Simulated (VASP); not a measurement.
# Si12Ni2H (an interface model) in VASP: relaxation of the atoms with LDA

Aim: the relaxation of the atoms of Si12Ni2H (an interface model) with LDA.

Program: VASP 6.6.1. These are calculated values, not measurements. Logs are shortened: lines on timing, memory, paths and dates and some standing lists are left out, and cuts for length are marked.

## 1. The structure

The cell holds a interface, 15 atoms: a = 3.821 Å, b = 3.821 Å, c = 30.424 Å, α = 90.00°, β = 90.00°, γ = 120.00°.

The cell was built by a generator and needn't be a form met in nature.

## 2. Relaxation of the atoms, LDA

File INCAR:

```
SYSTEM = Si12Ni2H
PREC = Accurate
ENCUT = 520
EDIFF = 1E-6
ISMEAR = 1
SIGMA = 0.1
LREAL = .False.
LASPH = .True.
NELM = 120
ALGO = Normal
ISIF = 2
LWAVE = .False.
LCHARG = .False.
LDIPOL = .True.
IDIPOL = 3
DIPOL = 0.5 0.5 0.524
IBRION = 2
NSW = 90
EDIFFG = -0.02
KPAR = 4
```

File KPOINTS:

```
regular mesh
0
Gamma
  10 10 1
  0 0 0
```

File POSCAR:

```
Si12Ni2H
1.0
    3.8205120900      0.0000000000      0.0000000000
   -1.9102560000      3.3086605700      0.0000000000
    0.0000000000      0.0000000000     30.4236235800
Si Ni H
12 2 1
Direct
    0.0000000000      0.0000000000      0.2465189600
    0.6666670000      0.3333330000      0.2721524100
    0.6666670000      0.3333330000      0.3490527500
    0.3333330000      0.6666670000      0.3746862000
    0.3333330000      0.6666670000      0.4515865400
    0.0000000000      0.0000000000      0.4772199900
    0.0000000000      0.0000000000      0.5541170700
    0.6666670000      0.3333330000      0.5797505200
    0.6666670000      0.3333330000      0.6520627500
    0.0000000000      1.0000000000      0.7023056200
    0.3333340000      0.6666660000      0.7525452300
    0.6666670000      0.3333330000      0.8027848300
    0.3333340000      0.6666660000      0.6771825500
    0.0000000000      1.0000000000      0.7776617600
    0.0000000000      0.0000000000      0.1972151700
```

Potentials or basis: VASP PAW LDA potentials, release 64 (Si, Ni, H).

Launch:

```bash
cat potpaw_LDA.64/Si/POTCAR potpaw_LDA.64/Ni/POTCAR potpaw_LDA.64/H/POTCAR > POTCAR
mpirun -np 4 vasp_std > vasp.out
```

OUTCAR:

```text
SYSTEM = Si12Ni2H
   PREC = Accurate
   ENCUT = 520
   EDIFF = 1E-6
   ISMEAR = 1
   LREAL = .False.
   LASPH = .True.
   NELM = 120
   ISIF = 2
   IBRION = 2
   NSW = 90
   EDIFFG = -0.02

 ion  position               nearest neighbor table
   1  0.000  0.000  0.247-  15 1.50   2 2.34   2 2.34   2 2.34
   2  0.667  0.333  0.272-   1 2.34   1 2.34   1 2.34   3 2.34
   3  0.667  0.333  0.349-   4 2.34   4 2.34   4 2.34   2 2.34
   4  0.333  0.667  0.375-   3 2.34   3 2.34   3 2.34   5 2.34
   5  0.333  0.667  0.452-   6 2.34   6 2.34   6 2.34   4 2.34
   6  0.000  0.000  0.477-   7 2.34   5 2.34   5 2.34   5 2.34
   7  0.000  0.000  0.554-   6 2.34   8 2.34   8 2.34   8 2.34
   8  0.667  0.333  0.580-   9 2.20   7 2.34   7 2.34   7 2.34
   9  0.667  0.333  0.652-   8 2.20  13 2.33  13 2.33  13 2.33  10 2.68  10 2.68  10 2.68
  10  0.000  0.000  0.702-  14 2.29  13 2.33  13 2.33  13 2.33  11 2.68  11 2.68  11 2.68   9 2.68
                             9 2.68   9 2.68
  11  0.333  0.667  0.753-  13 2.29  14 2.33  14 2.33  14 2.33  12 2.68  10 2.68  10 2.68  12 2.68
                            12 2.68  10 2.68
  12  0.667  0.333  0.803-  14 2.33  14 2.33  14 2.33  11 2.68  11 2.68  11 2.68
  13  0.333  0.667  0.677-  11 2.29   9 2.33   9 2.33   9 2.33  10 2.33  10 2.33  10 2.33
  14  0.000  0.000  0.778-  10 2.29  11 2.33  11 2.33  11 2.33  12 2.33  12 2.33  12 2.33
  15  0.000  0.000  0.197-   1 1.50

  LATTYP: Found a hexagonal cell.
 ALAT       =     3.8205120900
 C/A-ratio  =     7.9632318557

  Lattice vectors:

 A1 = (   3.8205120900,   0.0000000000,   0.0000000000)
 A2 = (  -1.9102560000,   3.3086605700,   0.0000000000)
 A3 = (   0.0000000000,   0.0000000000,  30.4236235800)

Analysis of symmetry for initial positions (statically):
=====================================================================
 Subroutine PRICEL returns:
 Original cell was already a primitive cell.

 Routine SETGRP: Setting up the symmetry group for a
 hexagonal supercell.

 Subroutine GETGRP returns: Found  6 space group operations
 (whereof  6 operations were pure point group operations)
 out of a pool of 24 trial point group operations.

The static configuration has the point symmetry C_3v.

Analysis of symmetry for dynamics (positions and initial velocities):
=====================================================================
 Subroutine PRICEL returns:
 Original cell was already a primitive cell.

 Routine SETGRP: Setting up the symmetry group for a
 hexagonal supercell.

[... 151 lines left out ...]
 non-spin polarized calculation
 Methfessel and Paxton  Order N= 1 SIGMA  =   0.10
  energy-cutoff  :      520.00
  volume of cell :      384.58
 maximum number of plane-waves:     10405
   NGX = 15   NGY = 15   NGZ =113

 dipolmoment           0.000000      0.000000     -0.646437 electrons x Angstroem

--------------------------------------- Ionic step        1  -------------------------------------------

 number of electron      69.0000000 magnetization

 Free energy of the ion-electron system (eV)
  ---------------------------------------------------
  ext. energy  EPLUGINS =         0.00000000
  ---------------------------------------------------
  free energy    TOTEN  =       -89.03376515 eV

  energy without entropy =      -89.02764221  energy(sigma->0) =      -89.03172417

------------------------ aborting loop because EDIFF is reached ----------------------------------------

 vacuum level on the upper side and lower side of the slab       (xc-potential included)        -0.231        -0.542

  FORCE on cell =-STRESS in cart. coord.  units (eV):
  Direction    XX          YY          ZZ          XY          YZ          ZX
  --------------------------------------------------------------------------------------
  -------------------------------------------------------------------------------------
  Total       -5.4604589     -5.4604591      0.9423169     -0.0000001      0.0000000      0.0000000
  in kB      -22.7486167    -22.7486173      3.9257519     -0.0000003      0.0000000      0.0000000
  external PRESSURE =     -13.8571607 kB  Pullay stress =       0.0000000 kB
[... 128 lines left out ...]
  FREE ENERGIE OF THE ION-ELECTRON SYSTEM (eV)
  ---------------------------------------------------
  free  energy   TOTEN  =       -89.1851803952 eV

  energy  without entropy=      -89.1804164830  energy(sigma->0) =      -89.18359242

[... ionic steps 4 to 9 ...]

--------------------------------------- Ionic step       10  -------------------------------------------

 number of electron      68.9999996 magnetization

------------------------ aborting loop because EDIFF is reached ----------------------------------------
[... 93 lines left out ...]
--------------------------------------- Ionic step       12  -------------------------------------------

 number of electron      68.9999996 magnetization

 dipolmoment           0.000000      0.000000      0.033001 electrons x Angstroem

 Free energy of the ion-electron system (eV)
  ---------------------------------------------------
  ext. energy  EPLUGINS =         0.00000000
  ---------------------------------------------------
  free energy    TOTEN  =       -89.25293781 eV

  energy without entropy =      -89.25372102  energy(sigma->0) =      -89.25319888

 E-fermi :   2.8142     XC(G=0):  -7.0354

 val. band max:        2.6918392527   @ k =   0.2000   0.2000   0.0000
 cond. band min:       2.8570642589   @ k =   0.2000   0.1000   0.0000
 fundamental gap:      0.1652250062
 Fermi energy:         2.8142047562

 k-point     1 :       0.0000    0.0000    0.0000
  band No.  band energies     occupation
      1     -10.1975      2.00000
      2      -9.4078      2.00000
      3      -9.0205      2.00000
      4      -8.5690      2.00000
      5      -8.1201      2.00000
      6      -7.5184      2.00000
[... 619 lines left out ...]
     41       5.5113      0.00000
     42       5.8483      0.00000

------------------------ aborting loop because EDIFF is reached ----------------------------------------

 vacuum level on the upper side and lower side of the slab       (xc-potential included)         0.225        -0.240

  FORCE on cell =-STRESS in cart. coord.  units (eV):
  Direction    XX          YY          ZZ          XY          YZ          ZX
  --------------------------------------------------------------------------------------
  -------------------------------------------------------------------------------------
  Total       -2.9175957     -2.9175958     -0.0782368     -0.0000000      0.0000000      0.0000000
  in kB      -12.1548879    -12.1548882     -0.3259394     -0.0000002      0.0000000      0.0000000
  external PRESSURE =      -8.2119052 kB  Pullay stress =       0.0000000 kB
[... 30 lines left out ...]
  FREE ENERGIE OF THE ION-ELECTRON SYSTEM (eV)
  ---------------------------------------------------
  free  energy   TOTEN  =       -89.2529378053 eV

  energy  without entropy=      -89.2537210181  energy(sigma->0) =      -89.25319888

 reached required accuracy - stopping structural energy minimisation

 vacuum level on the upper side and lower side of the slab         7.711         7.238
```

CONTCAR:

```text
Si12Ni2H
   1.00000000000000
     3.8205120899999998    0.0000000000000000    0.0000000000000000
    -1.9102560000000000    3.3086605699999998    0.0000000000000000
     0.0000000000000000    0.0000000000000000   30.4236235800000010
  Si              Ni              H
    12     2     1
Direct
     1.0000000000000000    0.0000000000000000    0.2470885901784838
     0.6666669999999968    0.3333330000000032    0.2719058001224361
[... 19 lines left out ...]
  0.00000000E+00  0.00000000E+00  0.00000000E+00
  0.00000000E+00  0.00000000E+00  0.00000000E+00
  0.00000000E+00  0.00000000E+00  0.00000000E+00
  0.00000000E+00  0.00000000E+00  0.00000000E+00
  0.00000000E+00  0.00000000E+00  0.00000000E+00
  0.00000000E+00  0.00000000E+00  0.00000000E+00
  0.00000000E+00  0.00000000E+00  0.00000000E+00
  0.00000000E+00  0.00000000E+00  0.00000000E+00
  0.00000000E+00  0.00000000E+00  0.00000000E+00
  0.00000000E+00  0.00000000E+00  0.00000000E+00
```

Run time: 21 min. Hardware: 4 MPI ranks of Intel Xeon Platinum 8259CL at 2.50GHz (Skylake/Cascade Lake), shared host; peak memory 0.52 GiB.

What came out:

```
Free energy                  : -89.2529 eV
Energy gained by relaxing    : 14.6 meV/atom
Ionic steps                  : 12
Largest force after relaxing : 0.017 eV/Å
Band gap on the k mesh       : none (metal or under the smearing width)
```

Forces in eV/Å, atoms in the order of the input:
```
Si   0.000  0.000  0.014
Si   0.000  0.000 -0.017
Si   0.000  0.000 -0.009
Si   0.000  0.000  0.007
Si   0.000  0.000  0.004
Si   0.000  0.000  0.011
Si   0.000  0.000  0.017
Si   0.000  0.000  0.004
Si   0.000  0.000 -0.004
Si   0.000  0.000 -0.012
Si   0.000  0.000  0.003
Si   0.000  0.000 -0.002
Ni   0.000  0.000 -0.006
Ni   0.000  0.000 -0.001
H    0.000  0.000 -0.010
```

Step by step:
```csv
step,energy change (eV),largest force (eV/Å),pressure (GPa)
1,0.0000,1.6406,-1.39
2,-0.1513,0.5558,-1.29
3,-0.1514,0.5503,-1.29
4,-0.1940,0.2874,-1.14
5,-0.2092,0.3406,-0.94
6,-0.2138,0.2663,-0.87
7,-0.2149,0.1046,-0.89
8,-0.2176,0.0647,-0.86
9,-0.2181,0.0860,-0.83
10,-0.2190,0.0291,-0.82
11,-0.2190,0.0278,-0.80
12,-0.2192,0.0171,-0.82
```

Final structure:
```cif
data_structure
_symmetry_space_group_name_H-M 'P 1'
_symmetry_Int_Tables_number 1
_cell_length_a 3.8205
_cell_length_b 3.8205
_cell_length_c 30.4236
_cell_angle_alpha 90.000
_cell_angle_beta 90.000
_cell_angle_gamma 120.000
_cell_volume 384.58
loop_
_atom_site_label
_atom_site_type_symbol
_atom_site_fract_x
_atom_site_fract_y
_atom_site_fract_z
_atom_site_occupancy
Si1 Si 0.00000 0.00000 0.24709 1
Si2 Si 0.66667 0.33333 0.27191 1
Si3 Si 0.66667 0.33333 0.34866 1
Si4 Si 0.33333 0.66667 0.37420 1
Si5 Si 0.33333 0.66667 0.45106 1
Si6 Si 0.00000 0.00000 0.47661 1
Si7 Si 0.00000 0.00000 0.55365 1
Si8 Si 0.66667 0.33333 0.57895 1
Si9 Si 0.66667 0.33333 0.65554 1
Si10 Si 0.00000 0.00000 0.69997 1
Si11 Si 0.33333 0.66667 0.75531 1
Si12 Si 0.66667 0.33333 0.79935 1
Ni1 Ni 0.33333 0.66667 0.68061 1
Ni2 Ni 0.00000 0.00000 0.77633 1
H1 H 0.00000 0.00000 0.19761 1
```
